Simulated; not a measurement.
A decomposition energy, worked out: V3MoSe8

Method: DFT PBE, scalar-relativistic, plane waves, PAW. All cells share a 420 eV cutoff and Γ-centred k meshes spaced at most about 0.3 Å⁻¹ (about 0.25 or finer for metals, 2π included). Spin is collinear in cells that carry moments; the others ran without spin or lost their moments.

Formation energies are uncorrected and refer to the elements' standard structures at the same level.

These are static total energies at zero pressure. Weakly bound directions are ill-defined at this level, which has no dispersion term (V3MoSe8 P-3m1, MoSe2 P6_3/mmc, VSe2 P-3m1). No Hubbard U is applied to the 3d shell of V. The reference form of Se is held partly by dispersion forces, which this level lacks. The magnetic state reached may not be the lowest.

A trial structure of V3MoSe8 (reached from: V and Mo ordered on cadmium iodide sites; relaxed: space group P-3m1 (No. 164), a = 3.335 Å, c = 28.262 Å) has a formation energy of -0.635 eV/atom. At its composition the lowest mixture among the elements and 13 reference phases computed alike (known compounds that weren't computed, and may change it: Mo15Se19) consists of these:

```csv
phase,source,ΔE_f (eV/atom)
MoSe2 (P6_3/mmc),COD,-0.684
VSe2 (P-3m1),Materials Project,-0.700
```

Task: Write the balanced decomposition and find its energy per atom, per formula unit and per mole of formula units.

Result: Balancing V, Mo and Se gives V3MoSe8 → MoSe2 + 3 VSe2. The left side holds 12 atoms, and the products take 3/12 (MoSe2) and 9/12 (VSe2) of them. The mixture therefore lies at 3/12 × (-0.684) + 9/12 × (-0.700) = -0.696 eV/atom. The reaction energy is -0.696 − (-0.635) = -0.061 eV/atom. Times 12 atoms that is -0.732 eV per V3MoSe8, and times 96.485 it is -71 kJ per mole of V3MoSe8. Decomposition is downhill, so the trial structure is unstable against this mixture.
